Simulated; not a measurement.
# linear Os chain, moments started antiparallel: one chain at several levels of theory, part 2 of 4

How many channels does the linear Os chain, moments started antiparallel carry, and how sure is the answer?

DFT PBE, plane waves, PAW; relaxation of a chain's period (the session's first sound run).

So far. Step 2 (The relaxed wire, level PBE, cutoff 420 eV): The cell's length comes to 4.486 Å with no moment. The two atoms stand evenly on a line, so the true period is half of it. That is -18 % against the start, more than a small adjustment.

## (3) The perfect wire, level PBE, cutoff 420 eV

This step: DFT PBE, plane waves, PAW; channels and complex bands of a perfect chain.

At the relaxed period the Bloch states of the perfect chain are found at each energy: those that move forward count the open channels, and those that decay describe how a disturbance dies away inside the wire itself. An energy step of 0.035 eV is under the 0.039 eV that the program asks for its thermal average at 300 K.

File input.yaml:

```yaml
crystal:
  lattice:
    - [7.5, 0.0, 0.0]
    - [0.0, 7.5, 0.0]
    - [0.0, 0.0, 4.4862274063]
  atoms:
    - { symbol: Os, position: [0.5, 0.5, 0.0] }
    - { symbol: Os, position: [0.5, 0.5, 0.5] }
kpoints:
  mp_grid: { grid: [1, 1, 18] }
  band_path: { path: ["Γ", Z], npoints: 60 }
scf:
  occupations: { method: fermi_dirac, width: 0.05 }
hamiltonian:
  xc: pbe
output:
  transmission:
    e_range: [-2, 2]
    de: 0.035
    kmesh: [1, 1]
    reduced_basis: true
    leads: [[0, 0]]
  dos: { projected: true, e_range: [-6, 4] }
  write_potential: true
  write_density: true
  volumetric_format: npy
  elf: true
```

On the command line:

```bash
dft run input.yaml --threads 4 --pin off --max-ram 8192MiB --backend cpu --events-out ev --progress --plain --runs-dir out
```

Numbers of over 12 decimals in the logs are rounded to 6 here.

Output:

```text
[...]
Crystal: 2 atoms, lattice volume = 252.350 Å³
Basis set: ecut = 420 eV, 4975 PW (Γ)
Bands: 20, of which v1, the nominal top of the filled ones, is band 16 counted from 1 (15 counted from 0)
Symmetry: 32 space group operations
[...]
k-points: 10 of 18
[...]
SCF iter   1: F=—  HF=-22759.241799 eV  |F-HF|=—  |Δ(HF+E_count)|=         —  Δρ=1.16e-2  dr2=2.34e-1  ethr=1.77e-3  ⟨swp⟩=6.2  Hψ=2053  notcnv=0
automatic band count: the SCF goes on with 24 bands, as 20 were too few: the levels above may hold too much charge
[...]
SCF iter   2: F=—  HF=-22759.223128 eV  |F-HF|=—  |Δ(HF+E_count)|=   1.87e-2  Δρ=8.28e-3  dr2=1.42e-1  ethr=7.31e-4  ⟨swp⟩=3.6  Hψ=615  notcnv=0  defer=13
[...]
SCF iter   7: F=-22759.185462 eV  HF=-22759.185463 eV  |F-HF|=4.71e-8  |Δ(HF+E_count)|=   2.52e-7  Δρ=5.60e-6  dr2=6.40e-8  ethr=3.13e-10  ⟨swp⟩=7.8  Hψ=787  notcnv=0
SCF 1 converged in 7 iterations: F = -22759.185462 eV  dr2 = 6.40e-8
[...]
NSCF: frozen V_eff on 61 k-points
transmission: 6 of 36 steps passed
transmission: 12 of 36 steps passed
[...]
transmission: 36 of 36 steps passed
WARN: The output density's exchange-correlation potential varies sharply where the density is thin. Do not read a vacuum level from v_tot or v_xc, or from such a field of the output density. On a cell that repeats whose density bears no net charge and no dipole along the vacuum's axis use v_es (v_loc + v_h of the components); under efield.dipole_correction with no amplitude use v_es + v_field, which holds any externa [...]
SCF converged after 7 iterations
Free energy (F): -22759.185462 eV
[...]
Internal energy: -22759.142270 eV  (E = F + TS)
E sigma→0 (E₀):  -22759.163866 eV
Entropy (-TS):   -0.043192 eV (-21.596 meV/atom)
Fermi energy:    -1.927569 eV
[...]
--- Band table (eV; the first three rows and the last of 10) ---
  k-point 0: bands = [... 12 lower, -3.4230, -3.4139, -1.4745, -1.4735, -0.4359, 0.7451, 0.7451, 1.5633, ... 4 higher]
  k-point 1: bands = [... 12 lower, -3.4107, -3.4016, -1.4927, -1.4916, -0.4878, 0.5766, 0.5766, 1.6744, ... 4 higher]
  k-point 2: bands = [... 12 lower, -3.3739, -3.3650, -1.5462, -1.5450, -0.6369, 0.1966, 0.1966, 1.8916, ... 4 higher]
  k-point 9: bands = [... 12 lower, -3.2202, -3.2202, -2.7636, -2.7636, -2.5430, -2.5430, -2.5378, -2.5378, ... 4 higher]
--- Transmission ---
  basis      : 497 plane waves across, 6 finite elements along
  points     : 1, standing for a mesh of 1 x 1
  filling    : by the input's occupations and mesh, since the crystals that have channels conduct as metals do. If one of these is a semiconductor, that mesh has misplaced its level
  energies   : 115 from -2.000000 to 1.990000 eV about the Fermi level, 0.035000 eV apart; the leads are filled to 0.000000 eV, and channels, transmission and decay are at -0.005000 eV
  crystal 0  : Os2, at the sites [0, 0], period 4.4862 Å: whole cells are its period
    offset         : up to 0.0000 Å between an atom of the period and one for which it stands
    filled         : 28.6 meV under the level at which it is neutral
    channels       : 6.000000e0 a spin
    conductance    : 8.2646e14 S/m² at 300 K; may be off by some 0.0 % by where its bands' edges are placed, 0.0 % from the distance to neutral
```

It took 22 s on 4 threads of Arm Neoverse V1, shared host; peak memory 0.56 GiB.

The column dr2 measures how far the density is from self-consistency, as an energy; F and HF (Harris–Foulkes) agree once it is small.

Numbers from this step:

```
energy at zero smearing                                  : -22759.1639 eV
channels at the energy nearest the Fermi level, one spin : 6
conductance of the lead as this run defines it           : 6.000 G₀
band gap                                                 : 0 eV
```

Open channels of the lead, one spin against energy, zero at the Fermi level:

```
energy (eV)  open channels of the lead, one spin
     -2.000                                    4
     -1.790                                    4
     -1.615                                    4
     -1.405                                    6
     -1.195                                    6
     -0.985                                    6
     -0.810                                    6
     -0.600                                    6
     -0.390                                    6
     -0.215                                    6
     -0.005                                    6
      0.205                                    6
      0.415                                    6
      0.590                                    4
      0.800                                    4
      1.010                                    4
      1.185                                    4
      1.395                                    4
      1.605                                    3
      1.815                                    3
```

The slowest values at each energy, most degenerate partners merged, listed up to 1.5 1/Å. Im kz of the slowest decaying states against energy, zero at the Fermi level:

```
energy (eV)  decay 1 (Å⁻¹)  decay 2 (Å⁻¹)  decay 3 (Å⁻¹)  decay 4 (Å⁻¹)
     -2.000          0.485          0.490           1.30           1.35
     -1.790          0.374          0.381           1.28           1.33
     -1.615          0.240           0.25           1.26           1.32
     -1.405           1.24           1.29           1.45              -
     -1.195           1.21           1.27           1.43              -
     -0.985           1.19           1.25           1.41              -
     -0.810           1.17           1.23           1.39              -
     -0.600           1.15           1.21           1.37              -
     -0.390           1.12           1.19           1.35              -
     -0.215           1.10           1.17           1.33              -
     -0.005           1.08           1.14           1.31           1.48
      0.205           1.05           1.12           1.29           1.46
      0.415           1.02           1.09           1.27           1.44
      0.590          0.209          0.210           1.00           1.07
      0.800          0.326          0.326          0.972           1.04
      1.010          0.403          0.403          0.943           1.02
      1.185          0.453          0.454          0.919          0.994
      1.395          0.503          0.504          0.889          0.965
      1.605          0.113          0.545          0.546          0.857
      1.815          0.186          0.581          0.581          0.825
```

Electronic bands along the path, in eV, zero at the Fermi level:

```
  point  band 11  band 12  band 13  band 14  band 15  band 16  band 17  band 18
      Γ    -4.36    -2.34    -1.50    -1.49     0.45     0.45     1.49     2.67
halfway    -3.67    -1.95    -1.25    -1.24     0.11     0.12     0.62     0.82
      Z    -1.77    -1.77    -1.29    -1.29    -0.84    -0.84    -0.62    -0.62
```

ELF in the ca plane at fractional y = 0.500, with atoms of Os within 0.2 Å of it. It is the smooth field of the valence electrons, not physical close to the nuclei.

Ten even steps from '0' (0.00) to '9' (0.66), each cell a mean:
```
00000000000000
00000000000000
00000000000000
11111111111111
22222222222222
33343333334333
34455443445544
44565444456544
65455466545546
99655799965579
79855987975599
59856975985698
99755899965589
87555588755557
44465444446544
44465444455544
33444433344443
22232222223222
11111111111111
00000000000000
00000000000000
00000000000000
00000000000000
```
Columns run along c (4.5 Å), rows up along a (7.5 Å). Atoms in or near the plane, at fractional coordinates: Os at (0.00, 0.50), Os at (0.50, 0.50).

Electrostatic potential energy in the ca plane at fractional y = 0.500, with atoms of Os within 0.2 Å of it. With pseudopotentials it is smooth inside the atoms' cores, unlike the true potential.

Ten even steps from '0' (-59 eV) to '9' (4 eV), each cell a mean:
```
99999999999999
99999999999999
99999999999999
99999999999999
99999999999999
99999999999999
99999999999999
88999988899998
56788755688875
12577411257741
00365200036520
00265100026510
01476300147631
34688643478864
78899877889987
99999999999999
99999999999999
99999999999999
99999999999999
99999999999999
99999999999999
99999999999999
99999999999999
```
Columns run along c (4.5 Å; values clipped at the 3rd and 97th percentile), rows up along a (7.5 Å). Atoms in or near the plane, at fractional coordinates: Os at (0.00, 0.50), Os at (0.50, 0.50).

Valence density in the ca plane at fractional y = 0.500, with atoms of Os within 0.2 Å of it. It is the smooth field of the valence electrons, not physical close to the nuclei.

Ten even steps from '0' (0.0 e/Å³) to '9' (7.9 e/Å³), each cell a mean:
```
00000000000000
00000000000000
00000000000000
00000000000000
00000000000000
00000000000000
00000000000000
00000000000000
11000011100001
64101256410125
97311589731158
98412599831259
85211378521136
32100123210012
00000000000000
00000000000000
00000000000000
00000000000000
00000000000000
00000000000000
00000000000000
00000000000000
00000000000000
```
Columns run along c (4.5 Å), rows up along a (7.5 Å). Atoms in or near the plane, at fractional coordinates: Os at (0.00, 0.50), Os at (0.50, 0.50).

By hand: the program gives 8.2646 × 10^14 S/m² over the cell's cross-section of 56.25 Å² = 5.625 × 10^-19 m², so one cell conducts 4.649 × 10^-4 S. Divided by G0 = 2e²/h = 7.748 × 10^-5 S this is 6.00 G0, a resistance of 2.15 kΩ.

At the computed energy nearest the Fermi level there are 6 channels a spin, and the thermal average gives 6.00 G₀.

## (4) The relaxed wire

This step: DFT LDA, plane waves, PAW; relaxation of a chain's period.

The relaxation is repeated under another functional. LDA has no gradient terms and tends to overbind, so it marks the short end of the likely bond lengths.

File input.yaml:

```yaml
crystal:
  lattice:
    - [7.5, 0.0, 0.0]
    - [0.0, 7.5, 0.0]
    - [0.0, 0.0, 5.472]
  atoms:
    - { symbol: Os, position: [0.5, 0.5, 0.0], spin: 1.5 }
    - { symbol: Os, position: [0.5, 0.5, 0.5], spin: -1.5 }
magnetization:
  spin_polarized: true
kpoints:
  mp_grid: { grid: [1, 1, 15] }
scf:
  occupations: { method: fermi_dirac, width: 0.05 }
hamiltonian:
  xc: lda
relax:
  cell: { fix: [a, b, alpha, beta, gamma] }
  max_steps: 60
```

Output:

```text
[...]
Crystal: 2 atoms, lattice volume = 307.800 Å³
Basis set: ecut = 420 eV, 6059 PW (Γ)
Bands: 22, of which v1, the nominal top of the filled ones, is band 16 counted from 1 (15 counted from 0)
Symmetry: 16 space group operations
[...]
k-points: 8 of 15
[...]
Starting moments: Σ|m| = 3 μB on 2 of 2 sites
[...]
0.000000      -0.140014       0.000000
        0.000000       0.000000       0.001918
  P = ⅓ Tr σ = -0.0927 GPa (-0.927 kbar)
--- Relaxed structure (7 steps of the walk, 7 accepted, 1 SCFs on fresh bases) ---
[...]
cell:  # Å, volume = 248.6312 Å³
    - [7.5, 0.0, 0.0]
    - [0.0, 7.5, 0.0]
    - [0.0, 0.0, 4.420110]
  atoms:
    - { symbol: Os, position: [0.5, 0.5, 0.0] }
    - { symbol: Os, position: [0.5, 0.5, 0.5] }
[key lines of the parts left out:]
SCF converged after 8 iterations
Magnetization: 0.0000 μB (16.0000 up, 16.0000 down)
Free energy (F): -22225.617103 eV
Fermi energy:    -2.137010 eV
```

Wall time 13 s (4 threads); peak memory 0.54 GiB.

The steps of the relaxation:

```
step  energy less that of the first step (eV)  largest force component (eV/Å)  pressure (GPa)  volume (Å³)
   1                                   0.0000                          0.0000           -3.63       307.80
   2                                  -1.0236                          0.0000           -3.79       292.79
   3                                  -2.0394                          0.0000           -3.60       277.79
   4                                  -2.9723                          0.0000           -2.89       262.78
   5                                  -3.3847                          0.0000            0.14       247.78
   6                                  -3.3863                          0.0000           -0.18       248.96
   7                                  -3.3866                          0.0000           -0.09       248.63
  8*                                  -3.3852                          0.0000           -0.09       248.63
```

Relaxation steps marked * repeat the geometry before them on a plane-wave basis chosen anew for their cell, so energy and pressure can jump there.

Forces are held to the 16 operations that the run works with; a distortion that breaks them can't arise in this run.

```
cell as run  before  after   change
      c (Å)   5.472  4.420  -19.2 %
```

Final coordinates:

```xyz
2
Lattice="7.5000 0.0000 0.0000 0.0000 7.5000 0.0000 0.0000 0.0000 4.4201" Properties=species:S:1:pos:R:3
Os    3.7500    3.7500    0.0000
Os    3.7500    3.7500    2.2101
```

The cell's length comes to 4.420 Å, -1.5 % against the first run, with no moment. The two atoms stand evenly on a line, so the true period is half of it. That is -19 % against the start, more than a small adjustment.

## (5) The perfect wire, level LDA, cutoff 420 eV

This step: DFT LDA, plane waves, PAW; channels and complex bands of a perfect chain.

The channels are counted again under LDA, at the period that it gave.

File input.yaml:

```yaml
crystal:
  lattice:
    - [7.5, 0.0, 0.0]
    - [0.0, 7.5, 0.0]
    - [0.0, 0.0, 4.4201102576]
  atoms:
    - { symbol: Os, position: [0.5, 0.5, 0.0] }
    - { symbol: Os, position: [0.5, 0.5, 0.5] }
kpoints:
  mp_grid: { grid: [1, 1, 19] }
  band_path: { path: ["Γ", Z], npoints: 60 }
scf:
  occupations: { method: fermi_dirac, width: 0.05 }
hamiltonian:
  xc: lda
output:
  transmission:
    e_range: [-2, 2]
    de: 0.035
    kmesh: [1, 1]
    reduced_basis: true
    leads: [[0, 0]]
  dos: { projected: true, e_range: [-6, 4] }
```

Output:

```text
[...]
Crystal: 2 atoms, lattice volume = 248.631 Å³
Basis set: ecut = 420 eV, 4927 PW (Γ)
Bands: 20, of which v1, the nominal top of the filled ones, is band 16 counted from 1 (15 counted from 0)
Symmetry: 32 space group operations
[...]
k-points: 10 of 19
[...]
k-point 9: bands = [... 12 lower, -3.7962, -3.2038, -3.0629, -2.8674, -2.8620, -2.7227, -2.6970, -2.6922, ... 4 higher]
--- Transmission ---
  basis      : 497 plane waves across, 6 finite elements along
  points     : 1, standing for a mesh of 1 x 1
[...]
crystal 0  : Os2, at the sites [0, 0], period 4.4201 Å: whole cells are its period
[...]
filled         : 15.9 meV over the level at which it is neutral
    channels       : 6.000000e0 a spin
[...]
[key lines of the parts left out:]
SCF converged after 7 iterations
Free energy (F): -22225.616052 eV
Fermi energy:    -2.090720 eV
```

The job ended after 17 s (4 threads; peak memory 0.52 GiB).

At the computed energy nearest the Fermi level there are 6 channels a spin, and the thermal average gives 6.00 G₀.

## (6) Relaxing the period

This step: DFT PBEsol, plane waves, PAW; relaxation of a chain's period.

The relaxation is repeated under another functional. PBEsol weakens PBE's gradient terms and usually lands between LDA and PBE.

File input.yaml:

```yaml
crystal:
  lattice:
    - [7.5, 0.0, 0.0]
    - [0.0, 7.5, 0.0]
    - [0.0, 0.0, 5.472]
  atoms:
    - { symbol: Os, position: [0.5, 0.5, 0.0], spin: 1.5 }
    - { symbol: Os, position: [0.5, 0.5, 0.5], spin: -1.5 }
magnetization:
  spin_polarized: true
kpoints:
  mp_grid: { grid: [1, 1, 15] }
scf:
  occupations: { method: fermi_dirac, width: 0.05 }
hamiltonian:
  xc: pbesol
relax:
  cell: { fix: [a, b, alpha, beta, gamma] }
  max_steps: 60
```

Output:

```text
[...]
Crystal: 2 atoms, lattice volume = 307.800 Å³
Basis set: ecut = 420 eV, 6059 PW (Γ), exchange–correlation on 108×108×80 points (8 copies of the dense FFT grid, shifted against one another)
Bands: 22, of which v1, the nominal top of the filled ones, is band 16 counted from 1 (15 counted from 0)
Symmetry: 16 space group operations
[...]
0.000000      -0.132707       0.000000
        0.000000       0.000000      -0.026850
  P = ⅓ Tr σ = -0.0974 GPa (-0.974 kbar)
--- Relaxed structure (7 steps of the walk, 7 accepted, 1 SCFs on fresh bases) ---
[...]
cell:  # Å, volume = 250.0498 Å³
    - [7.5, 0.0, 0.0]
    - [0.0, 7.5, 0.0]
    - [0.0, 0.0, 4.445329]
  atoms:
    - { symbol: Os, position: [0.5, 0.5, 0.0] }
    - { symbol: Os, position: [0.5, 0.5, 0.5] }
[key lines of the parts left out:]
SCF converged after 8 iterations
Magnetization: 0.0000 μB (16.0000 up, 16.0000 down)
Free energy (F): -22491.137802 eV
Fermi energy:    -1.962375 eV
```

The job ended after 14 s (4 threads; peak memory 0.6 GiB; 48 s of CPU time).

The steps of the relaxation:

```
step  energy less that of the first step (eV)  largest force component (eV/Å)  pressure (GPa)  volume (Å³)
   1                                   0.0000                          0.0000           -3.17       307.80
   2                                  -0.8776                          0.0000           -3.33       293.10
   3                                  -1.7321                          0.0000           -2.82       278.09
   4                                  -2.4476                          0.0000           -2.61       263.08
   5                                  -2.7810                          0.0000            0.44       248.08
   6                                  -2.7893                          0.0000           -0.26       250.69
   7                                  -2.7904                          0.0000           -0.10       250.05
  8*                                  -2.7884                          0.0000           -0.10       250.05
```

Relaxation steps marked * repeat the geometry before them on a plane-wave basis chosen anew for their cell, so energy and pressure can jump there.

Forces are held to the 16 operations that the run works with; a distortion that breaks them can't arise in this run.

```
cell as run  before  after   change
      c (Å)   5.472  4.445  -18.8 %
```

Final coordinates:

```
Os
1.0
     7.50000    0.00000    0.00000
     0.00000    7.50000    0.00000
     0.00000    0.00000    4.44533
Os
2
Direct
  0.50000 0.50000 0.00000
  0.50000 0.50000 0.50000
```

The cell's length comes to 4.445 Å, -0.9 % against the first run, with no moment. The two atoms stand evenly on a line, so the true period is half of it. That is -19 % against the start, more than a small adjustment.

(Continued in part 3 of 4.)

[Logs are printed without paths, hosts, clocks, repeated set-up lines and the standing remarks that a program may print on its own settings, such as how far it seeks lower states.]

[Hosts, paths, dates, database ids (printed as entryN), source tags and the programs' standing remarks are cut or masked in the printed files.]
